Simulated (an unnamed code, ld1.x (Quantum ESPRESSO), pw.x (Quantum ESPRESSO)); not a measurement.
# From atom to crystal: TM potential for hafnium

```
Element                 : hafnium (Hf)
Generator               : ld1.x (Quantum ESPRESSO) 7.5
Type                    : norm-conserving Troullier–Martins (Kleinman–Bylander form)
Functional              : PBEsol
Relativity              : scalar-relativistic
Frozen core             : [Xe] 4f14
Valence charge          : 4
Reference configuration : 5d2 6s0 6p0 (charge +2)
Partial waves           : 6p (bound, empty): rc 2.85 bohr; 5d (bound): rc 2.60 bohr; 6s (bound, empty): rc 2.65 bohr
Local potential         : the s channel
Core correction         : none
```

Crystal test: fcc Hf in pw.x 7.5, no spin, 13³ k-points, Fermi–Dirac smearing 0.01 Ry, cutoffs 40/160 Ry. The reference is all-electron LAPW (unnamed code) with the same functional, mesh and smearing; V0 and B0 come from Birch–Murnaghan fits to the pressures at five volumes. Errors are pseudo minus all-electron; Δ is the rms difference of the E(V) curves that follow from these fits, minima aligned, over ±6 % about the mean V0. Mesh and smearing are coarse, so the numbers serve the comparison and aren't converged zero-temperature values; the lattice is a test structure that the element need not adopt.

All-electron: a0 = 4.424 Å (V0 = 21.65 Å³/atom), B0 = 107.7 GPa.

Question: How far does the potential miss the all-electron equation of state?

Answer: mean pressure error (GPa): -5.13; a0 (Å): 4.354; a0 error (%): -1.58; B0 error (%): +7.1; Δ (meV/atom): 24.5. This is a poor potential for the solid.

```tsv
V (Å³/atom)	P all-electron (GPa)	P pseudo (GPa)
20.541	6.17	0.56
21.081	2.98	-2.36
21.622	0.13	-4.98
22.163	-2.43	-7.33
22.703	-4.73	-9.44
```

Question: At the middle volume, how do free energy and pressure move when the wave cutoff is lowered (ecutrho kept at four times it)?

Answer:

```json
{"cutoff (Ry)": "18", "shift of F (meV/atom)": "+370.0", "shift of P (GPa)": "-10.17"}
{"cutoff (Ry)": "24", "shift of F (meV/atom)": "+20.2", "shift of P (GPa)": "-1.11"}
{"cutoff (Ry)": "32", "shift of F (meV/atom)": "+2.2", "shift of P (GPa)": "+0.04"}
```

Input at the middle volume:

```
&control
  calculation='scf', prefix='x', pseudo_dir='./', outdir='./tmp', tstress=.true., disk_io='low'
/
&system
  ibrav=0, nat=1, ntyp=1, ecutwfc=40, ecutrho=160, nbnd=9,
  occupations='smearing', smearing='fd', degauss=0.01
/
&electrons
  conv_thr=1e-09, mixing_beta=0.4, electron_maxstep=70
/
ATOMIC_SPECIES
Hf 1.0 Hf.UPF
CELL_PARAMETERS angstrom
  0.00000000 2.21116910 2.21116910
  2.21116910 0.00000000 2.21116910
  2.21116910 2.21116910 0.00000000
ATOMIC_POSITIONS crystal
Hf 0.0000 0.0000 0.0000
K_POINTS automatic
13 13 13 0 0 0
```

```bash
pw.x < Hf.scf.in > Hf.scf.out
```

Lines of the output:

```
Message from routine setup:
     using ibrav=0 with symmetry is DISCOURAGED, use correct ibrav instead
     lattice parameter (alat)  =       5.9093  a.u.
     unit-cell volume          =     145.9125 (a.u.)^3
     number of electrons       =         4.00
     number of Kohn-Sham states=            9
     kinetic-energy cutoff     =      40.0000  Ry
     charge density cutoff     =     160.0000  Ry
     scf convergence threshold =      1.0E-09
     Exchange-correlation= PBESOL
     number of k points=    84  Fermi-Dirac smearing, width (Ry)=  0.0100
     iteration #  1     ecut=    40.00 Ry     beta= 0.40
     total energy              =      -6.22519125 Ry
     estimated scf accuracy    <       0.50739157 Ry
     iteration #  2     ecut=    40.00 Ry     beta= 0.40
     total energy              =      -6.15899983 Ry
     estimated scf accuracy    <       0.15232730 Ry
     iteration #  3     ecut=    40.00 Ry     beta= 0.40
     total energy              =      -6.17282302 Ry
     estimated scf accuracy    <       0.00178203 Ry
     iteration #  4     ecut=    40.00 Ry     beta= 0.40
     total energy              =      -6.17206705 Ry
     estimated scf accuracy    <       0.00207845 Ry
     iteration #  5     ecut=    40.00 Ry     beta= 0.40
     total energy              =      -6.17224579 Ry
     estimated scf accuracy    <       0.00021477 Ry
     iteration #  6     ecut=    40.00 Ry     beta= 0.40
     total energy              =      -6.17226361 Ry
     estimated scf accuracy    <       0.00007639 Ry
     iteration #  7     ecut=    40.00 Ry     beta= 0.40
     total energy              =      -6.17226495 Ry
     estimated scf accuracy    <       0.00001197 Ry
     iteration #  8     ecut=    40.00 Ry     beta= 0.40
     total energy              =      -6.17226473 Ry
     estimated scf accuracy    <       0.00000627 Ry
     iteration #  9     ecut=    40.00 Ry     beta= 0.40
     total energy              =      -6.17226438 Ry
     estimated scf accuracy    <       0.00000433 Ry
     iteration # 10     ecut=    40.00 Ry     beta= 0.40
     total energy              =      -6.17226408 Ry
     estimated scf accuracy    <       0.00000193 Ry
     iteration # 11     ecut=    40.00 Ry     beta= 0.40
     total energy              =      -6.17226409 Ry
     estimated scf accuracy    <       0.00000035 Ry
     iteration # 12     ecut=    40.00 Ry     beta= 0.40
     total energy              =      -6.17226406 Ry
     estimated scf accuracy    <       0.00000014 Ry
     iteration # 13     ecut=    40.00 Ry     beta= 0.40
     the Fermi energy is     8.7852 ev
!    total energy              =      -6.17226407 Ry
     estimated scf accuracy    <          5.3E-11 Ry
     smearing contrib. (-TS)   =      -0.00614256 Ry
     The total energy is F=E-TS. E is the sum of the following terms:
     one-electron contribution =       4.75076417 Ry
     hartree contribution      =       0.00739363 Ry
     xc contribution           =      -2.14628206 Ry
     ewald contribution        =      -8.77799725 Ry
     convergence has been achieved in  13 iterations
          total   stress  (Ry/bohr**3)                   (kbar)     P=      -49.77
```

The run at the middle volume (84 k-points, 13 iterations) took about 7.9 s on one core of a shared host (Neoverse-V1, 32 threads, 247 GiB, load 30).
